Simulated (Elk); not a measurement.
Run on bcc Nb (111), 5 layers: DFT, PBE, all-electron APW+lo, core hole, Dirac cores, scalar-relativistic bands (Elk 11.2.3 with local patches). This run: hole of 1 electron in 3d of the outer layer.

The slab is cut from a bulk crystal relaxed on PAW files (its atoms may have been relaxed since).

Command: `OMP_NUM_THREADS=2 elk` It took 3 min on 2 threads of AMD EPYC 9R45 96-Core Processor (Zen 5), on a shared host, peak memory 0.25 GiB.

```
tasks
  0

xctype
  20

rgkmax
  7.0

gmaxvr
  12.0

lmaxapw
  8

lmaxo
  6

lmaxi
  3

nrmtscf
  1.5

nempty
  6

epspot
  1e-06

epsengy
  1e-05

maxscl
  120

lradstp
  4

swidth
  0.00294

tshift
  .false.

sppath
  './'

avec
  8.85020961127 0.00000000000 0.00000000000
  -4.42510480564 7.66450635219 0.00000000000
  0.00000000000 0.00000000000 31.79256334809

atoms
  2
  'Nb_h1.in'
  1
  0.833333333333 0.166666666667 0.400919877642   0.000 0.000 0.000
  'Nb.in'
  4
  0.166666666667 0.833333333333 0.449389561296   0.000 0.000 0.000
  0.500000000000 0.500000000000 0.499999101683   0.000 0.000 0.000
  0.833333333333 0.166666666667 0.550610963770   0.000 0.000 0.000
  0.166666666667 0.833333333333 0.599080495609   0.000 0.000 0.000

ngridk
  8 8 1
```

Nb_h1.in (head):

```
 'Nb_h1'    : spsymb
  -41.0000    : spzn
  0.312348E-06    2.2800    48.5558    600    : rminsp, rmt, rmaxsp, nrmt
  15                                        : nstsp
   1   0   1   2.00000  T    : nsp, lsp, ksp, occsp, spcore
   2   0   1   2.00000  T
   2   1   1   2.00000  T
   2   1   2   4.00000  T
   3   0   1   2.00000  T
   3   1   1   2.00000  T
   3   1   2   4.00000  T
   3   2   2   4.00000  T
   3   2   3   5.00000  T
   4   0   1   2.00000  F
   4   1   1   2.00000  F
   4   1   2   4.00000  F
   4   2   2   3.00000  F
   4   2   3   2.00000  F
   5   0   1   1.00000  F
```

INFO.OUT (atomic units):

```
┌─────────────────────────┐
│ Elk code version 11.2.3 │
└─────────────────────────┘
All units are atomic (Hartree, Bohr, etc.)
┌─────────────────────────────────────────────────┐
│ Ground-state run starting from atomic densities │
└─────────────────────────────────────────────────┘
Lattice vectors :
   8.850209611       0.000000000       0.000000000
  -4.425104806       7.664506352       0.000000000
   0.000000000       0.000000000       31.79256335
Reciprocal lattice vectors :
  0.7099476265      0.4098884532      -0.000000000
   0.000000000      0.8197769065       0.000000000
   0.000000000      -0.000000000      0.1976306609
Unit cell volume      :    2156.568665
Brillouin zone volume :   0.1150207816
Muffin-tin inner radius fraction :   0.1000000000E-01
Nuclei treated as point charges
Species : 1 (Nb_h1)
 parameters loaded from : Nb_h1.in
 name : niobium
 nuclear charge    :   -41.00000000
 electronic charge :    41.00000000
 atomic mass :    169357.9704
 muffin-tin radius :    2.280000000
 number of radial points in muffin-tin :    897
 inner part over the whole radius :   0.9744206160E-02
 number on inner part of muffin-tin    :    641
 approximate nuclear radius :   0.8268951942E-04
 number of mesh points to nuclear radius :    332
 atomic positions (lattice), magnetic fields (Cartesian) :
  1 :   0.83333333  0.16666667  0.40091988    0.00000000  0.00000000  0.00000000
Species : 2 (Nb)
 parameters loaded from : Nb.in
 name : niobium
 nuclear charge    :   -41.00000000
 electronic charge :    41.00000000
 atomic mass :    169357.9704
 muffin-tin radius :    2.280000000
 number of radial points in muffin-tin :    897
 inner part over the whole radius :   0.9744206160E-02
 number on inner part of muffin-tin    :    641
 approximate nuclear radius :   0.8268951942E-04
 number of mesh points to nuclear radius :    332
 atomic positions (lattice), magnetic fields (Cartesian) :
  1 :   0.16666667  0.83333333  0.44938956    0.00000000  0.00000000  0.00000000
  2 :   0.50000000  0.50000000  0.49999910    0.00000000  0.00000000  0.00000000
  3 :   0.83333333  0.16666667  0.55061096    0.00000000  0.00000000  0.00000000
  4 :   0.16666667  0.83333333  0.59908050    0.00000000  0.00000000  0.00000000
Total number of atoms per unit cell :    5
Total muffin-tin volume :    248.2350798
 ratio of muffin-tin to unit cell volume :   0.1151065041
Spin treatment :
 spin-unpolarised
Number of Bravais lattice symmetries :   24
Number of crystal symmetries         :    6
Crystal has no inversion symmetry
Complex Hermitian eigensolver will be used
k-point grid :      8     8     1
k-point offset :    0.000000000       0.000000000       0.000000000
k-point set is reduced with full crystal symmetry group
Total number of k-points :       15
Muffin-tin radius times maximum |G+k| :    7.000000000
 using average radius
Maximum |G+k| for APW functions       :    3.070175439
Maximum (1/2)|G+k|²                   :    4.712988612
Maximum |G| for potential and density :    12.00000000
Constant for pseudocharge density :    7
 order of it for each species :   14  14
 order of it for pair densities of each species (exact exchange by exxq0 0: 14) :   10  10
Radial integration step length :    4
G-vector grid sizes :     35    35   125
Number of G-vectors :    62821
Maximum angular momentum used for
 APW functions            :    8
 outer part of muffin-tin :    6
 inner part of muffin-tin :    3
Total nuclear charge    :   -205.0000000
Total core charge       :    139.0000000
Total valence charge    :    66.00000000
Total excess charge     :    0.000000000
Total electronic charge :    205.0000000
Effective Wigner radius, rₛ :    1.359273782
Number of empty states         :     30
Total number of valence states :     64
Total number of core states    :    140
Third-order local-orbitals added for an l without core states : T
Total number of local-orbitals :     90
Exchange-correlation functional :     20     0     0
 Perdew-Burke-Ernzerhof, Phys. Rev. Lett. 77, 3865 (1996)
 gradient requirement :    1
 generalised gradient approximation (GGA)
Smearing type :    3
 Fermi-Dirac
Smearing width :   0.2940000000E-02
Effective electronic temperature (K) :    928.3785729
Mixing type :    3
 Broyden mixing, J. Phys. A: Math. Gen. 17, L317 (1984)
Kohn-Sham potential initialised from atomic data
┌──────────────────────────────┐
│ Self-consistent loop started │
└──────────────────────────────┘
┌─────────────────┐
│ Loop number : 1 │
└─────────────────┘
Energies :
 Fermi                       :    -0.73832531005049E-01
 sum of occupied eigenvalues :     -11428.319342817
 electron kinetic            :      19748.074826634
 core electron kinetic       :      19343.733795054
 Coulomb                     :     -38255.418663672
 Coulomb potential           :     -30347.006419786
 nuclear-nuclear             :      3477.3306217241
 electron-nuclear            :     -53135.312058885
 Hartree                     :      11402.562773489
 Madelung                    :     -23081.915453779
 xc potential                :     -829.38774966546
 exchange                    :     -583.22812921387
 correlation                 :     -10.592825209395
 electron entropic           :    -0.37349051101590E-02
 total energy                :     -19101.168526367
Density of states at Fermi energy :    134.3791259
 (states/Hartree/unit cell)
Estimated indirect band gap :   0.4987366843E-02
 from k-point 15 to k-point 3
Estimated direct band gap   :   0.7507624322E-02
 at k-point 4
[... lines left out ...]
 sum of occupied eigenvalues :     -11427.768149631
 electron kinetic            :      19748.254370783
 core electron kinetic       :      19343.604375330
 Coulomb                     :     -38255.674006875
 Coulomb potential           :     -30349.940587877
 nuclear-nuclear             :      3477.3306217241
 electron-nuclear            :     -53132.892812305
 Hartree                     :      11399.888183706
 Madelung                    :     -23080.703712936
 xc potential                :     -826.08193253642
 exchange                    :     -583.23370737896
 correlation                 :     -10.591409811168
 electron entropic           :    -0.37929142919048E-02
 total energy                :     -19101.248546196
Density of states at Fermi energy :    137.1215518
 (states/Hartree/unit cell)
Estimated indirect band gap :   0.5194976873E-02
 from k-point 2 to k-point 7
Estimated direct band gap   :   0.7254615322E-02
 at k-point 6
Charges :
 core                        :    139.0000000
 valence                     :    66.00000000
 interstitial                :    13.48061903
 muffin-tins (core leakage)
  species : 1 (Nb_h1)
   atom 1                    :    37.92049511     (  0.3843980302E-05)
  species : 2 (Nb)
   atom 1                    :    38.67397212     (  0.1003788249E-04)
   atom 2                    :    38.28911904     (  0.9999594859E-05)
   atom 3                    :    38.69114466     (  0.1004823064E-04)
   atom 4                    :    37.94465003     (  0.9892296891E-05)
 total in muffin-tins        :    191.5193810
 total calculated charge     :    205.0002577
 total charge                :    205.0000000
 error                       :   0.2577466826E-03
RMS change in Kohn-Sham potential (target) :   0.2647230046     (  0.1000000000E-05)
Absolute change in total energy (target)   :   0.8001982987E-01 (  0.1000000000E-04)
[... loops left out ...]
┌──────────────────┐
│ Loop number : 32 │
└──────────────────┘
Energies :
 Fermi                       :     0.32043715139839E-01
 sum of occupied eigenvalues :     -11413.913457008
 electron kinetic            :      19763.024622578
 core electron kinetic       :      19343.135418057
 Coulomb                     :     -38263.523321159
 Coulomb potential           :     -30402.488465864
 nuclear-nuclear             :      3477.3306217241
 electron-nuclear            :     -53096.256475202
 Hartree                     :      11355.402532319
 Madelung                    :     -23062.279088227
 xc potential                :     -774.44961372203
 exchange                    :     -583.67310410701
 correlation                 :     -10.555936383076
 electron entropic           :    -0.43540888331200E-02
 total energy                :     -19094.732093160
Density of states at Fermi energy :    153.3608458
 (states/Hartree/unit cell)
Estimated indirect band gap :   0.1323293450E-02
 from k-point 8 to k-point 15
Estimated direct band gap   :   0.4458942722E-02
 at k-point 15
Charges :
 core                        :    139.0000000
 valence                     :    66.00000000
 interstitial                :    12.98014638
 muffin-tins (core leakage)
  species : 1 (Nb_h1)
   atom 1                    :    38.51431848     (  0.3644237541E-05)
  species : 2 (Nb)
   atom 1                    :    38.41583645     (  0.9463599483E-05)
   atom 2                    :    38.26560672     (  0.9333033017E-05)
   atom 3                    :    38.43043468     (  0.9479480688E-05)
   atom 4                    :    38.39365730     (  0.9447932186E-05)
 total in muffin-tins        :    192.0198536
 total calculated charge     :    205.0001990
 total charge                :    205.0000000
 error                       :   0.1990298065E-03
RMS change in Kohn-Sham potential (target) :   0.1677219365E-06 (  0.1000000000E-05)
Absolute change in total energy (target)   :   0.5265912478E-05 (  0.1000000000E-04)
Convergence targets achieved
┌──────────────────┐
│ Loop number : 33 │
└──────────────────┘
Energies :
 Fermi                       :     0.32043684610074E-01
 sum of occupied eigenvalues :     -11413.913463145
 electron kinetic            :      19763.024618022
 core electron kinetic       :      19343.135416007
 Coulomb                     :     -38263.523320656
 Coulomb potential           :     -30402.488459313
 nuclear-nuclear             :      3477.3306217241
 electron-nuclear            :     -53096.256480727
 Hartree                     :      11355.402538347
 Madelung                    :     -23062.279091000
 xc potential                :     -774.44962185335
 exchange                    :     -583.67310404443
 correlation                 :     -10.555936384410
 electron entropic           :    -0.43540886612730E-02
 total energy                :     -19094.732097152
Density of states at Fermi energy :    153.3608378
 (states/Hartree/unit cell)
Estimated indirect band gap :   0.1323294434E-02
 from k-point 2 to k-point 15
Estimated direct band gap   :   0.4458940074E-02
 at k-point 15
Charges :
 core                        :    139.0000000
 valence                     :    66.00000000
 interstitial                :    12.98014646
 muffin-tins (core leakage)
  species : 1 (Nb_h1)
   atom 1                    :    38.51431823     (  0.3644234994E-05)
  species : 2 (Nb)
   atom 1                    :    38.41583681     (  0.9463598470E-05)
   atom 2                    :    38.26560660     (  0.9333030295E-05)
   atom 3                    :    38.43043501     (  0.9479477921E-05)
   atom 4                    :    38.39365690     (  0.9447934065E-05)
 total in muffin-tins        :    192.0198535
 total calculated charge     :    205.0001990
 total charge                :    205.0000000
 error                       :   0.1990298413E-03
┌──────────────────────────────┐
│ Self-consistent loop stopped │
└──────────────────────────────┘
Wrote STATE.OUT
```

EVALCORE.OUT:

```
Species :    1 (Nb_h1), atom :    1
 n =  1, l =  0, k =  1 :   -691.6514992    
 n =  2, l =  0, k =  1 :   -97.43684410    
 n =  2, l =  1, k =  1 :   -89.48381515    
 n =  2, l =  1, k =  2 :   -85.96402383    
 n =  3, l =  0, k =  1 :   -16.64058208    
 n =  3, l =  1, k =  1 :   -13.65225556    
 n =  3, l =  1, k =  2 :   -13.06867009    
 n =  3, l =  2, k =  2 :   -7.819701578    
 n =  3, l =  2, k =  3 :   -7.709430077    
Species :    2 (Nb), atom :    1
 n =  1, l =  0, k =  1 :   -690.7082254    
 n =  2, l =  0, k =  1 :   -96.44470534    
 n =  2, l =  1, k =  1 :   -88.49161580    
 n =  2, l =  1, k =  2 :   -84.97176993    
 n =  3, l =  0, k =  1 :   -15.94339213    
 n =  3, l =  1, k =  1 :   -12.94938722    
 n =  3, l =  1, k =  2 :   -12.37921788    
 n =  3, l =  2, k =  2 :   -7.094436505    
 n =  3, l =  2, k =  3 :   -6.988281105    
Species :    2 (Nb), atom :    2
 n =  1, l =  0, k =  1 :   -690.7271572    
 n =  2, l =  0, k =  1 :   -96.46525376    
 n =  2, l =  1, k =  1 :   -88.51200331    
 n =  2, l =  1, k =  2 :   -84.99219052    
 n =  3, l =  0, k =  1 :   -15.96324260    
 n =  3, l =  1, k =  1 :   -12.96924672    
 n =  3, l =  1, k =  2 :   -12.39905511    
 n =  3, l =  2, k =  2 :   -7.114431373    
 n =  3, l =  2, k =  3 :   -7.008267291    
Species :    2 (Nb), atom :    3
 n =  1, l =  0, k =  1 :   -690.7075243    
 n =  2, l =  0, k =  1 :   -96.44396777    
 n =  2, l =  1, k =  1 :   -88.49087807    
 n =  2, l =  1, k =  2 :   -84.97103214    
 n =  3, l =  0, k =  1 :   -15.94278512    
 n =  3, l =  1, k =  1 :   -12.94877853    
 n =  3, l =  1, k =  2 :   -12.37861383    
 n =  3, l =  2, k =  2 :   -7.093819598    
 n =  3, l =  2, k =  3 :   -6.987665859    
Species :    2 (Nb), atom :    4
 n =  1, l =  0, k =  1 :   -690.7237935    
 n =  2, l =  0, k =  1 :   -96.45746702    
 n =  2, l =  1, k =  1 :   -88.50468502    
 n =  2, l =  1, k =  2 :   -84.98477540    
 n =  3, l =  0, k =  1 :   -15.95596196    
 n =  3, l =  1, k =  1 :   -12.96195817    
 n =  3, l =  1, k =  2 :   -12.39177352    
 n =  3, l =  2, k =  2 :   -7.106836461    
 n =  3, l =  2, k =  3 :   -7.000677278
```

Next run (hole of 1 electron in 3d of the middle layer), as changes to the input before:

```diff
# blocks are written on one line here
+  'Nb.in'
+  4
+  0.833333333333 0.166666666667 0.400919877642   0.000 0.000 0.000
+  0.166666666667 0.833333333333 0.449389561296   0.000 0.000 0.000
+  0.833333333333 0.166666666667 0.550610963770   0.000 0.000 0.000
+  0.166666666667 0.833333333333 0.599080495609   0.000 0.000 0.000
-  0.833333333333 0.166666666667 0.400919877642   0.000 0.000 0.000
-  'Nb.in'
-  4
-  0.166666666667 0.833333333333 0.449389561296   0.000 0.000 0.000
-  0.833333333333 0.166666666667 0.550610963770   0.000 0.000 0.000
-  0.166666666667 0.833333333333 0.599080495609   0.000 0.000 0.000
```

Command: `OMP_NUM_THREADS=2 elk` It took 2.6 min on 2 threads of AMD EPYC 9R45 96-Core Processor (Zen 5) (shared host), peak memory 0.25 GiB.

Last loop:

```
Loop number : 30
Energies :
 Fermi                       :     0.33456811572188E-01
 sum of occupied eigenvalues :     -11414.112047351
 electron kinetic            :      19762.921050013
 core electron kinetic       :      19343.159743049
 Coulomb                     :     -38263.437460066
 Coulomb potential           :     -30402.618797269
 nuclear-nuclear             :      3477.3306217241
 electron-nuclear            :     -53095.949598087
 Hartree                     :      11355.181516297
 Madelung                    :     -23062.128061431
 xc potential                :     -774.41430009493
 exchange                    :     -583.64667190198
 correlation                 :     -10.555197162870
 electron entropic           :    -0.42148045141320E-02
 total energy                :     -19094.722493922
Density of states at Fermi energy :    145.9261199
 (states/Hartree/unit cell)
Estimated indirect band gap :   0.3486230606E-02
 from k-point 1 to k-point 8
Estimated direct band gap   :   0.8841454819E-02
 at k-point 6
Charges :
 core                        :    139.0000000
 valence                     :    66.00000000
 interstitial                :    13.01839384
 muffin-tins (core leakage)
  species : 1 (Nb)
   atom 1                    :    38.37533275     (  0.9433617493E-05)
   atom 2                    :    38.42887180     (  0.9474953949E-05)
   atom 3                    :    38.42892251     (  0.9474850145E-05)
   atom 4                    :    38.37532728     (  0.9433726110E-05)
  species : 2 (Nb_h1)
   atom 1                    :    38.37315182     (  0.3581180113E-05)
 total in muffin-tins        :    191.9816062
 total calculated charge     :    205.0002032
 total charge                :    205.0000000
 error                       :   0.2031805865E-03
Wrote STATE.OUT
```

EVALCORE.OUT:

```
Species :    1 (Nb), atom :    1
 n =  1, l =  0, k =  1 :   -690.7274642    
 n =  2, l =  0, k =  1 :   -96.46109462    
 n =  2, l =  1, k =  1 :   -88.50831390    
 n =  2, l =  1, k =  2 :   -84.98840354    
 n =  3, l =  0, k =  1 :   -15.95953421    
 n =  3, l =  1, k =  1 :   -12.96553036    
 n =  3, l =  1, k =  2 :   -12.39534274    
 n =  3, l =  2, k =  2 :   -7.110408352    
 n =  3, l =  2, k =  3 :   -7.004248219    
Species :    1 (Nb), atom :    2
 n =  1, l =  0, k =  1 :   -690.7049245    
 n =  2, l =  0, k =  1 :   -96.44114488    
 n =  2, l =  1, k =  1 :   -88.48807965    
 n =  2, l =  1, k =  2 :   -84.96822855    
 n =  3, l =  0, k =  1 :   -15.93990830    
 n =  3, l =  1, k =  1 :   -12.94590195    
 n =  3, l =  1, k =  2 :   -12.37573441    
 n =  3, l =  2, k =  2 :   -7.090930851    
 n =  3, l =  2, k =  3 :   -6.984776256    
Species :    1 (Nb), atom :    3
 n =  1, l =  0, k =  1 :   -690.7049297    
 n =  2, l =  0, k =  1 :   -96.44115051    
 n =  2, l =  1, k =  1 :   -88.48808531    
 n =  2, l =  1, k =  2 :   -84.96823421    
 n =  3, l =  0, k =  1 :   -15.93991184    
 n =  3, l =  1, k =  1 :   -12.94590551    
 n =  3, l =  1, k =  2 :   -12.37573790    
 n =  3, l =  2, k =  2 :   -7.090934539    
 n =  3, l =  2, k =  3 :   -6.984779918    
Species :    1 (Nb), atom :    4
 n =  1, l =  0, k =  1 :   -690.7274624    
 n =  2, l =  0, k =  1 :   -96.46109225    
 n =  2, l =  1, k =  1 :   -88.50831155    
 n =  2, l =  1, k =  2 :   -84.98840119    
 n =  3, l =  0, k =  1 :   -15.95953305    
 n =  3, l =  1, k =  1 :   -12.96552918    
 n =  3, l =  1, k =  2 :   -12.39534160    
 n =  3, l =  2, k =  2 :   -7.110407080    
 n =  3, l =  2, k =  3 :   -7.004246962    
Species :    2 (Nb_h1), atom :    1
 n =  1, l =  0, k =  1 :   -691.6606064    
 n =  2, l =  0, k =  1 :   -97.45114038    
 n =  2, l =  1, k =  1 :   -89.49758668    
 n =  2, l =  1, k =  2 :   -85.97790548    
 n =  3, l =  0, k =  1 :   -16.65403792    
 n =  3, l =  1, k =  1 :   -13.66572069    
 n =  3, l =  1, k =  2 :   -13.08211903    
 n =  3, l =  2, k =  2 :   -7.833533563    
 n =  3, l =  2, k =  3 :   -7.723252949
```

The cell is 1×1, so reconstructions are forbidden, and in slabs of four or five layers the relaxations can be far larger than at a real surface. Elk's basis wasn't converged run by run.
